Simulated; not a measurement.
# MnBiO3, perovskite type: two electronic states of one cell

Aim: solve MnBiO3, perovskite type (a structure type of another compound, with these elements put in) from each of its saved states, at one geometry and mesh, and see which is lowest and how they differ.

Computed, not measured: unnamed code, DFT, PBE, plane waves, PAW.

**1. Geometry**

Symmetry: Pm-3m, No. 221, cubic system. Conventional cell: a = 4.053 Å, b = 4.053 Å, c = 4.053 Å, α = 90.00°, β = 90.00°, γ = 90.00°. Around Mn (site symmetry m-3m) lie 6 O at 2.03 Å. Around O (site symmetry 4/mmm) lie 2 Mn at 2.03 Å and 4 Bi at 2.87 Å. Bi (site symmetry m-3m) is surrounded by 12 O at 2.87 Å.

The coordinates stand in the input below.

The states: A, Mn1 up, Mn2 down (collinear spin); B, Mn1 up, Mn2 up (collinear spin). Each run reads its own saved solution as saved_state.

**2. Run from state A**

Input file input.yaml:

```yaml
crystal:
  lattice:
    - [0.0, 4.0525312, 4.0525312]
    - [4.0525312, 0.0, 4.0525312]
    - [4.0525312, 4.0525312, 0.0]
  atoms:
    - { symbol: Mn, position: [0.0, 0.0, 0.0], spin: 4.0 }
    - { symbol: Mn, position: [0.5, 0.5, 0.5], spin: -4.0 }
    - { symbol: O, position: [0.75, 0.25, 0.25] }
    - { symbol: O, position: [0.25, 0.75, 0.75] }
    - { symbol: O, position: [0.25, 0.75, 0.25] }
    - { symbol: O, position: [0.75, 0.25, 0.75] }
    - { symbol: O, position: [0.25, 0.25, 0.75] }
    - { symbol: O, position: [0.75, 0.75, 0.25] }
    - { symbol: Bi, position: [0.25, 0.25, 0.25] }
    - { symbol: Bi, position: [0.75, 0.75, 0.75] }
kpoints:
  mp_grid: { grid: [5, 5, 5], shift: [0, 0, 0] }
magnetization:
  spin_polarized: true
scf:
  occupations: { method: fermi_dirac, width: 0.0125 }
  lower_state_search: "off"
  max_iter: 200
hamiltonian:
  pseudopotentials: { kind: paw }
  xc: pbe
basis:
  ecutwfc: 420
  fft_grid_basis: typed
output:
  forces: true
  stress: true
  eigenvalues: true
  bader: true
  populations: true
  elf: true
  write_potential: true
  volumetric_format: npy
  dos:
    e_range: [-12, 8]
    de: 0.05
    projected: { site_lists: { Bi: [Bi], Mn: [Mn], O: [O] } }
checkpoint:
  read: saved_state
```

Started as:

```
dft run input.yaml --threads 2 --pin off --max-ram 5120MiB --backend cpu --events-out ev --progress --plain --runs-dir out
```

Log, shortened:

```text
Warning: checkpoint.read: basis.xc_grid differs: saved 1, current 2 (points along each axis for each point of the dense box; where the key is left out runs that use forces, runs that use the stress, dielectric runs by a finite field, finite-displacement phonons, runs of [...]
Warning: RAYON_NUM_THREADS=2 ignored (pool sized by the plan → 2); use --threads N
[...]
Pseudopotentials: kind: paw
Pseudopotential: Mn, paw, valence charge 15, recommended cutoff 420 eV (normal), Mn.paw
Pseudopotential: O, paw, valence charge 6, recommended cutoff 420 eV (normal), O.paw
Pseudopotential: Bi, paw, valence charge 15, recommended cutoff 420 eV (normal), Bi.paw
Functional definition: PBE
[...]
Crystal: 10 atoms, lattice volume = 133.110 Å³
Basis set: ecut = 420 eV, 2637 PW (Γ), exchange–correlation on 80×80×80 points (8 copies of the dense FFT grid, shifted against one another)
Bands: 63, of which v1, the nominal top of the filled ones, is band 48 counted from 1 (47 counted from 0)
Symmetry: 48 space group operations
Space group: Fm-3m (ITA 225), of the structure as read, at distance tolerance 5.1e-5 Å
Magnetic group: BNS 225.121 (UNI 1623), of the structure as read, at distance tolerance 5.1e-5 Å
k-points: 10 of 125
[...]
Starting moments: Σ|m| = 8 μB on 2 of 10 sites; this step starts from the density that it was given
[...]
--- Forces (eV/Å), atoms counted from 1 ---
  atom   1  Mn    -0.00000000    -0.00000000    -0.00000000
  atom   2  Mn     0.00000000    -0.00000000     0.00000000
  atom   3  O     -0.00001430    -0.00000000     0.00000000
  atom   4  O      0.00001430     0.00000000     0.00000000
  atom   5  O      0.00000000    -0.00001430     0.00000000
  atom   6  O     -0.00000000     0.00001430     0.00000000
  atom   7  O     -0.00000000     0.00000000    -0.00001430
  atom   8  O     -0.00000000    -0.00000000     0.00001430
[...]
--- Stress (GPa, compression-positive) ---
      -15.936222      -0.000000      -0.000000
        0.000000     -15.936222      -0.000000
       -0.000000       0.000000     -15.936222
  P = ⅓ Tr σ = -15.9362 GPa (-159.362 kbar)
--- Band table (eV; the first three rows and the last of 20) ---
[...]
--- Löwdin populations: 10 sites ---
  site symbol       q [e]    m [muB]
     0     Mn     13.6768     3.2389
     1     Mn     13.6767    -3.2389
     2      O      6.8104     0.0000
     3      O      6.8104     0.0000
     4      O      6.8104     0.0000
     5      O      6.8104     0.0000
     6      O      6.8104     0.0000
     7      O      6.8104     0.0000
     8     Bi     13.6875    -0.0000
     9     Bi     13.6875    -0.0000
  spilling = 0.004260 (of n_electrons = 96.000000)
--- Bader charges: 10 sites ---
  site symbol  charge [e]  shift [e]    m [muB]
     0     Mn      1.7191     0.0037     3.2198
     1     Mn      1.7191     0.0037    -3.2198
     2      O     -1.1479     0.0012     0.0000
     3      O     -1.1479     0.0012     0.0000
     4      O     -1.1479     0.0012     0.0000
     5      O     -1.1479     0.0012     0.0000
     6      O     -1.1479     0.0012     0.0000
     7      O     -1.1479     0.0012     0.0000
     8     Bi      1.7246     0.0000    -0.0001
     9     Bi      1.7246     0.0000    -0.0001
  estimated error of the sums over rays = 6.3e-4 e
```

It took 51 s on 2 threads of Arm Neoverse V1, shared host; peak memory 0.55 GiB.

**3. What state A looks like**

Counts of states in windows (eV from the Fermi level; tetrahedra), total and projected:

| from | to | total | up | down | Bi p | Mn d | O p |
| --- | --- | --- | --- | --- | --- | --- | --- |
| -7.0 | -6.0 | 3.19 | 1.60 | 1.60 | 0.30 | 0.47 | 2.15 |
| -6.0 | -5.0 | 10.71 | 5.36 | 5.36 | 1.15 | 2.12 | 7.08 |
| -5.0 | -4.0 | 7.09 | 3.55 | 3.55 | 0.44 | 1.46 | 4.91 |
| -4.0 | -3.0 | 6.31 | 3.16 | 3.16 | 0.48 | 1.02 | 4.58 |
| -3.0 | -2.0 | 8.86 | 4.43 | 4.43 | 0.24 | 1.01 | 7.42 |
| -2.0 | -1.0 | 5.83 | 2.91 | 2.91 | 0.22 | 2.80 | 2.71 |
| -1.0 | 0.0 | 1.72 | 0.86 | 0.86 | 0.20 | 1.06 | 0.31 |
| 0.0 | 1.0 | 5.89 | 2.95 | 2.95 | 1.95 | 2.36 | 1.26 |
| 1.0 | 2.0 | 8.46 | 4.23 | 4.23 | 2.70 | 4.25 | 1.35 |
| 2.0 | 3.0 | 8.93 | 4.46 | 4.46 | 3.74 | 2.40 | 2.52 |
| 3.0 | 4.0 | 1.00 | 0.50 | 0.50 | 0.02 | 0.60 | 0.35 |
| 4.0 | 5.0 | 0.00 | 0.00 | 0.00 | 0.00 | 0.00 | 0.00 |

Gathered by element (positive charge: electrons given up): Löwdin charges also hold the electrons that the projection spills.

```
element  atoms  Bader charge (e)  Bader volume (Å³)  Löwdin charge (e)  Bader moment, size (μB)
     Mn      2             +1.72                7.9              +1.32                     3.22
      O      6             -1.15               12.7              -0.81                     0.00
     Bi      2             +1.72               20.4              +1.31                     0.00
```

Löwdin charges rest on a small set of atomic orbitals that misses 0.4 % of the electrons, so they need not add up to the cell's charge and can differ from Bader's even in sign.

The main site moments: Mn1 up, Mn2 down.

**4. State B: the run**

input.yaml: that of step 2 with these lines changed.

```diff
@@ -7,3 +7,3 @@
     - { symbol: Mn, position: [0.0, 0.0, 0.0], spin: 4.0 }
-    - { symbol: Mn, position: [0.5, 0.5, 0.5], spin: -4.0 }
+    - { symbol: Mn, position: [0.5, 0.5, 0.5], spin: 4.0 }
     - { symbol: O, position: [0.75, 0.25, 0.25] }
@@ -18,2 +18,13 @@
   mp_grid: { grid: [5, 5, 5], shift: [0, 0, 0] }
+  band_path:
+    path:
+      - [0.0, 0.0, 0.0]
+      - [0.5, 0.0, 0.5]
+      - [0.5, 0.5, 1.0]
+      - [0.0, 0.0, 0.0]
+      - [1.0, 1.0, 1.0]
+      - [0.5, 0.0, 0.5]
+      - [1.0, 1.0, 1.0]
+      - [0.5, 0.5, 1.0]
+    npoints: 10
 magnetization:
```

Started as:

```
dft run input.yaml --threads 2 --pin off --max-ram 5120MiB --backend cpu --events-out ev --progress --plain --runs-dir out
```

Log, shortened:

```text
Warning: checkpoint.read: basis.xc_grid differs: saved 1, current 2 (points along each axis for each point of the dense box; where the key is left out runs that use forces, runs that use the stress, dielectric runs by a finite field, finite-displacement phonons, runs of [...]
Warning: RAYON_NUM_THREADS=2 ignored (pool sized by the plan → 2); use --threads N
[...]
[... 5 set-up lines as earlier in the session ...]
[...]
Crystal: 10 atoms, lattice volume = 133.110 Å³
Basis set: ecut = 420 eV, 2637 PW (Γ), exchange–correlation on 80×80×80 points (8 copies of the dense FFT grid, shifted against one another)
Bands: 63, of which v1, the nominal top of the filled ones, is band 48 counted from 1 (47 counted from 0)
Symmetry: 96 space group operations
[...]
       -0.000000      -0.000000     -15.134629
  P = ⅓ Tr σ = -15.1346 GPa (-151.346 kbar)
--- Band table (eV; the first three rows and the last of 20) ---
[...]
--- Löwdin populations: 10 sites ---
  site symbol       q [e]    m [muB]
     0     Mn     13.6399     3.6131
     1     Mn     13.6399     3.6131
     2      O      6.8196     0.0479
     3      O      6.8196     0.0479
     4      O      6.8196     0.0479
     5      O      6.8196     0.0479
     6      O      6.8196     0.0479
     7      O      6.8196     0.0479
     8     Bi     13.6934     0.0759
     9     Bi     13.6934     0.0759
  spilling = 0.004332 (of n_electrons = 96.000000)
--- Bader charges: 10 sites ---
  site symbol  charge [e]  shift [e]    m [muB]
     0     Mn      1.7375     0.0037     3.5890
     1     Mn      1.7375     0.0037     3.5890
     2      O     -1.1532     0.0012     0.0702
     3      O     -1.1531     0.0012     0.0702
     4      O     -1.1531     0.0012     0.0702
     5      O     -1.1531     0.0012     0.0702
     6      O     -1.1531     0.0012     0.0702
     7      O     -1.1531     0.0012     0.0702
     8     Bi      1.7219     0.0000     0.0564
     9     Bi      1.7219     0.0000     0.0564
  estimated error of the sums over rays = 5.9e-4 e
```

It took 55 s on 2 threads of Arm Neoverse V1, shared host; peak memory 0.82 GiB.

**5. State B: levels and charges**

States per cell by energy window, from dos.tsv and pdos.tsv (tetrahedra; eV from the Fermi level):

| from | to | total | up | down | Bi p | Mn d | O p |
| --- | --- | --- | --- | --- | --- | --- | --- |
| -7.0 | -6.0 | 2.91 | 2.35 | 0.56 | 0.27 | 0.56 | 1.86 |
| -6.0 | -5.0 | 10.07 | 5.27 | 4.80 | 1.14 | 1.82 | 6.73 |
| -5.0 | -4.0 | 7.03 | 3.17 | 3.87 | 0.42 | 1.58 | 4.77 |
| -4.0 | -3.0 | 6.69 | 3.56 | 3.13 | 0.47 | 1.40 | 4.56 |
| -3.0 | -2.0 | 9.53 | 4.58 | 4.95 | 0.31 | 1.03 | 7.96 |
| -2.0 | -1.0 | 6.30 | 5.60 | 0.70 | 0.24 | 2.93 | 3.01 |
| -1.0 | 0.0 | 1.41 | 1.37 | 0.05 | 0.09 | 0.80 | 0.40 |
| 0.0 | 1.0 | 3.81 | 1.76 | 2.05 | 1.60 | 1.27 | 0.71 |
| 1.0 | 2.0 | 9.70 | 3.23 | 6.46 | 2.61 | 5.00 | 1.82 |
| 2.0 | 3.0 | 8.59 | 3.09 | 5.49 | 4.20 | 1.92 | 2.24 |
| 3.0 | 4.0 | 1.74 | 0.01 | 1.73 | 0.09 | 1.09 | 0.51 |
| 4.0 | 5.0 | 0.22 | 0.00 | 0.22 | 0.00 | 0.14 | 0.08 |

By element, from the tables in the log (a charge is positive for electrons lost): Löwdin charges also hold the electrons that the projection spills.

```csv
element,atoms,Bader charge (e),Bader volume (Å³),Löwdin charge (e),"Bader moment, size (μB)"
Mn,2,+1.74,7.9,+1.36,3.59
O,6,-1.15,12.7,-0.82,0.07
Bi,2,+1.72,20.4,+1.31,0.06
```

Löwdin charges rest on a small set of atomic orbitals that misses 0.4 % of the electrons, so they need not add up to the cell's charge and can differ from Bader's even in sign.

The main site moments: Mn1 up, Mn2 up.

**6. Results**

```
state  free energy (meV/atom)  largest site moment (μB)  size of the net moment (μB/cell)  gap (eV)  pressure (GPa)  largest force (eV/Å)  SCF cycles
    A                    67.6                      2.92                              0.00     metal           -15.9                  0.00          34
    B                     0.0                      3.25                              7.71     metal           -15.1                  0.00           9
```

State B lies lowest, 67.6 meV per atom under state A. At the same volume their pressures differ by 0.8 GPa. Every run converged, so convergence alone does not show that a state is the lowest.

Caveats: a 3d oxide or halide that comes out metallic without a U or exact exchange, which may be an insulator in nature.
